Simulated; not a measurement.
**Polymorphs of Ir3Ru2**

All numbers below come from DFT PBE, scalar-relativistic, plane waves, PAW. All cells share a 420 eV cutoff and Γ-centred k meshes spaced at most about 0.3 Å⁻¹ (about 0.25 or finer for metals, 2π included). No spin polarisation.

Energies over the elements count from the elements' standard structures at the same level, with no fitted energy shifts.

These are static total energies at zero pressure. Only the structures computed here compete, so a lower one can exist. The k mesh leaves some 4 meV/atom of noise in the energy of each metallic cell. Spin–orbit coupling, which can matter for Ir, is left out.

Invented guesses were relaxed alike, and ends that match in structure were merged. ΔE counts from the first row. Coordination counts all near atoms (those within 1.25 times the shortest distance at each site). The ends were matched against large subsets of the Crystallography Open Database and the Materials Project, so a missing match doesn't prove that a structure is unreported.

```
#                    reached from  type and space group  atoms  Å³/atom  coordination  ΔE (meV/atom)  gap on mesh (eV)  in databases
1  Ru and Ir ordered on hcp sites       P-6m2 (No. 187)     10     14.2  Ru 12, Ir 12              0              0.00      no match
2  Ru and Ir ordered on fcc sites        R-3m (No. 166)      5     14.2  Ru 12, Ir 12              1              0.00      no match
3  Ru and Ir ordered on hcp sites       P-6m2 (No. 187)     10     14.2  Ru 12, Ir 12              4              0.00      no match
4  Ru and Ir ordered on hcp sites       P-3m1 (No. 164)     10     14.2  Ru 12, Ir 12             16              0.00      no match
5  Ru and Ir ordered on hcp sites       P-6m2 (No. 187)     10     14.2  Ru 12, Ir 12             22              0.00      no match
```

The first two are tied within the noise. The first: Space group P-6m2 (No. 187), hexagonal, a = 2.739 Å, c = 21.892 Å. Ru on a site of symmetry -6m2 is surrounded by 6 Ir at 2.68 Å and 6 Ru at 2.74 Å; Ru on a second site of symmetry -6m2 has 6 Ir at 2.69 Å and 6 Ru at 2.74 Å; Ru on a site of symmetry 3m has 6 Ir at 2.68–2.70 Å and 6 Ru at 2.74 Å; around Ir on its first site lie 6 Ru at 2.69–2.70 Å and 6 Ir at 2.74 Å; Ir on its second site has 3 Ru at 2.68 Å and 9 Ir at 2.74–2.76 Å; 1 more site not described. Its energy over the elements is −0.01 eV/atom. The formation energy is too near zero to say whether this cell lies below the elements. An observed structure of this formula, if there is one, may be missing.

```yaml
crystal:
  lattice:
    - [2.73890, 0.00000, 0.00000]
    - [-1.36945, 2.37196, 0.00000]
    - [0.00000, 0.00000, 21.89173]
  atoms:
    - { symbol: Ru, position: [0.00000, 0.00000, 0.50000] }
    - { symbol: Ru, position: [0.33333, 0.66667, 0.00000] }
    - { symbol: Ru, position: [0.33333, 0.66667, 0.19917] }
    - { symbol: Ru, position: [0.33333, 0.66667, 0.80083] }
    - { symbol: Ir, position: [0.00000, 0.00000, 0.09946] }
    - { symbol: Ir, position: [0.00000, 0.00000, 0.29778] }
    - { symbol: Ir, position: [0.00000, 0.00000, 0.70222] }
    - { symbol: Ir, position: [0.00000, 0.00000, 0.90054] }
    - { symbol: Ir, position: [0.33333, 0.66667, 0.40133] }
    - { symbol: Ir, position: [0.33333, 0.66667, 0.59867] }
```

The second: Space group R-3m (No. 166), trigonal, a = 2.718 Å, c = 33.330 Å. Ru has 6 Ir at 2.69–2.72 Å and 6 Ru at 2.72 Å; Ir on a site of symmetry 3m has 3 Ru at 2.69 Å and 9 Ir at 2.72–2.78 Å; Ir on a site of symmetry -3m has 6 Ir at 2.72 Å and 6 Ru at 2.72 Å. Counting all near atoms, the first and the second both have Ru 12, Ir 12. Shaken at random and relaxed again, row 1 came back. Shaken at random and relaxed again, row 3 came back. Shaken at random and relaxed again, row 4 came back. Shaken at random and relaxed again, row 5 came back. Cells without such a test can be saddle points.

```
Ru Ir
1.0
     1.35882    0.78451   11.10992
    -1.35882    0.78451   11.10992
     0.00000   -1.56903   11.10992
Ru Ir
2 3
Direct
  0.09995 0.09995 0.09995
  0.90006 0.90006 0.90006
  0.29885 0.29885 0.29885
  0.70115 0.70115 0.70115
  0.50000 0.50000 0.50000
```
